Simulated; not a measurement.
Migration: F started in the widest void in zincblende InP, 65 atoms, charge −1

These are results of DFT, PBEsol, PAW, plane waves, not measurements.

Command:

```sh
dft run in.yaml --threads 8 --pin off --max-ram 118750MiB --runs-dir r --events-out ev --progress --plain --backend cuda --devices 0,
```

The input less its lattice and atoms:

```yaml
crystal:
  symmetry: { detect: false }
kpoints:
  mp_grid: { grid: [1, 1, 1], shift: [0.25, 0.25, 0.25] }
hamiltonian:
  xc: pbesol
total_charge: -1
scf:
  occupations: { method: fermi_dirac, width: 0.01 }
neb:
  images: 5
  f_tol: 0.06
  max_iterations: 90
  relax_end_points: true
```

First end, relaxed:

```xyz
65
Lattice="11.7560 0.0000 0.0000 0.0000 11.7560 0.0000 0.0000 0.0000 11.7560" Properties=species:S:1:pos:R:3 pbc="T T T"
In   11.7558    0.0037    0.0038
In    0.0104    0.0147    5.8982
In    0.0108    5.8989    0.0146
In   11.7294    5.8867    5.8866
In    5.8951    0.0147    0.0140
In    5.8823   11.7340    5.8864
In    5.8826    5.8868   11.7333
In    5.7932    5.7976    5.7970
In    2.9347    2.9385   11.7375
In    3.0094    3.0136    5.8151
In    2.9249    8.8103    0.0163
In    2.9313    8.8490    5.8871
In    8.8068    2.9291    0.0162
In    8.8446    2.9356    5.8872
In    8.8159    8.8198    0.0013
In    8.7988    8.8031    5.8955
In    2.9350   11.7381    2.9385
In    2.9251    0.0158    8.8107
In    3.0113    5.8135    3.0152
In    2.9314    5.8872    8.8483
In    8.8071    0.0162    2.9291
In    8.8162    0.0013    8.8195
In    8.8447    5.8876    2.9355
In    8.7994    5.8957    8.8032
In   11.7340    2.9389    2.9383
In    0.0122    2.9290    8.8109
In    0.0127    8.8106    2.9286
In   11.7534    8.8201    8.8197
In    5.8108    3.0143    3.0136
In    5.8835    2.9353    8.8486
In    5.8833    8.8495    2.9348
In    5.8919    8.8030    8.8029
P     1.4684    1.4726    1.4723
P     1.4965    1.5003    7.3224
P     1.4972    7.3216    1.5011
P     1.4674    7.3480    7.3477
P     7.3184    1.5004    1.5006
P     7.3439    1.4715    7.3478
P     7.3436    7.3479    1.4714
P     7.3030    7.3066    7.3068
P     4.4080    4.4116    1.3986
P     4.4043    4.4081    7.4305
P     4.4061   10.2912    1.4514
P     4.4060   10.2890    7.3689
P    10.2869    4.4104    1.4518
P    10.2851    4.4097    7.3690
P    10.2836   10.2874    1.4711
P    10.2803   10.2841    7.3450
P     4.4078    1.3999    4.4118
P     4.4062    1.4520   10.2905
P     4.4046    7.4319    4.4081
P     4.4057    7.3690   10.2887
P    10.2869    1.4523    4.4099
P    10.2834    1.4711   10.2875
P    10.2851    7.3693    4.4097
P    10.2804    7.3456   10.2840
P     1.3950    4.4117    4.4122
P     1.4482    4.4102   10.2908
P     1.4481   10.2912    4.4098
P     1.4672   10.2874   10.2876
P     7.4270    4.4083    4.4081
P     7.3652    4.4100   10.2890
P     7.3650   10.2894    4.4098
P     7.3418   10.2841   10.2838
F     4.4153    4.4201    4.4184
```

The last end differs by the jump below and was relaxed too.

Atom 65 (F) jumps. The converged band:

```
image  path length (Å)  energy (eV)  x of the mover (Å)  y (Å)  z (Å)
    0             0.00        0.000               4.415  4.420  4.418
    1             0.44        0.130               4.221  4.225  4.225
    2             0.88        0.433               3.984  3.988  3.987
    3             1.32        0.725               3.735  3.739  3.739
    4             1.76        0.870               3.483  3.488  3.487
    5             2.19        0.898               3.235  3.239  3.238
    6             2.78        0.895               2.952  2.957  2.956
```

Highest image (5):

```xyz
65
Lattice="11.7560 0.0000 0.0000 0.0000 11.7560 0.0000 0.0000 0.0000 11.7560" Properties=species:S:1:pos:R:3 pbc="T T T"
In    0.0383    0.0423    0.0421
In   11.7558    0.0038    5.8808
In   11.7558    5.8810    0.0036
In   11.6547    5.9371    5.9370
In    5.8770    0.0038    0.0036
In    5.9330   11.6588    5.9368
In    5.9332    5.9372   11.6584
In    5.8735    5.8775    5.8773
In    2.9770    2.9809    0.0302
In    2.9414    2.9454    5.7450
In    2.9323    8.8063    0.0130
In    2.9294    8.7948    5.8667
In    8.8024    2.9363    0.0130
In    8.7908    2.9334    5.8667
In    8.8414    8.8454    0.0112
In    8.8169    8.8209    5.8840
In    2.9769    0.0304    2.9807
In    2.9324    0.0131    8.8062
In    2.9415    5.7447    2.9453
In    2.9294    5.8670    8.7947
In    8.8024    0.0131    2.9361
In    8.8414    0.0114    8.8451
In    8.7909    5.8670    2.9332
In    8.8170    5.8842    8.8207
In    0.0264    2.9809    2.9807
In    0.0092    2.9363    8.8062
In    0.0092    8.8063    2.9361
In    0.0075    8.8454    8.8452
In    5.7411    2.9455    2.9451
In    5.8630    2.9334    8.7947
In    5.8629    8.7948    2.9332
In    5.8802    8.8210    8.8207
P     1.5000    1.5040    1.5038
P     1.4829    1.4868    7.3152
P     1.4830    7.3151    1.4868
P     1.4432    7.3654    7.3652
P     7.3113    1.4868    1.4867
P     7.3614    1.4472    7.3651
P     7.3614    7.3654    1.4470
P     7.3440    7.3479    7.3477
P     4.5056    4.5095    1.3479
P     4.3844    4.3884    7.3115
P     4.4003   10.2842    1.4712
P     4.3879   10.2497    7.3645
P    10.2802    4.4043    1.4712
P    10.2457    4.3919    7.3646
P    10.3052   10.3092    1.4785
P    10.2851   10.2891    7.3551
P     4.5053    1.3484    4.5091
P     4.4004    1.4713   10.2840
P     4.3844    7.3115    4.3882
P     4.3879    7.3649   10.2495
P    10.2802    1.4713    4.4041
P    10.3052    1.4787   10.3090
P    10.2457    7.3648    4.3917
P    10.2851    7.3553   10.2889
P     1.3442    4.5094    4.5093
P     1.4674    4.4043   10.2840
P     1.4674   10.2842    4.4041
P     1.4747   10.3091   10.3090
P     7.3076    4.3884    4.3882
P     7.3609    4.3919   10.2495
P     7.3607   10.2497    4.3917
P     7.3514   10.2891   10.2889
F     3.2346    3.2389    3.2382
```

What are the barriers forward and back?

0.898 eV forward and 0.003 eV back, at the single k point (¼, ¼, ¼) without its symmetry partners and without charge corrections. The two differ because the ends are different sites or relaxed into different distortions; from the lower end the barrier is the larger one. The one k point singles out an axis, so the ends can be distorted along it and jumps that symmetry makes equal can differ. The highest image climbed; that it is a first-order saddle isn't proved.

Time: 49 s of wall time on one NVIDIA GB300 with 8 processor threads, on a host shared with other runs; peak host memory 3 GiB.

The jump takes F from the tetrahedral void lined by In to the neighbouring one lined by P, and the barrier is almost entirely the difference in energy between these sites. The energy climbs through the hexagonal bottleneck without peaking there, reaches 0.898 eV close to the P cage and then drops only to 0.895 eV. This fits an electronegative, fluoride-like interstitial, which is stabilised by the electropositive In and repelled by the anionic P. The relaxations agree: In is drawn towards F in the starting cage, while the nearest P atoms are pushed away at the highest image.

The return barrier of 0.003 eV is too small to establish the P cage as a distinct trapping site; it is better read as a plateau or a very shallow basin. Long-range migration by this route would continue into another In cage, probably with a similar overall barrier. Whether a bond-centred or lattice-exchange route lies lower remains open.
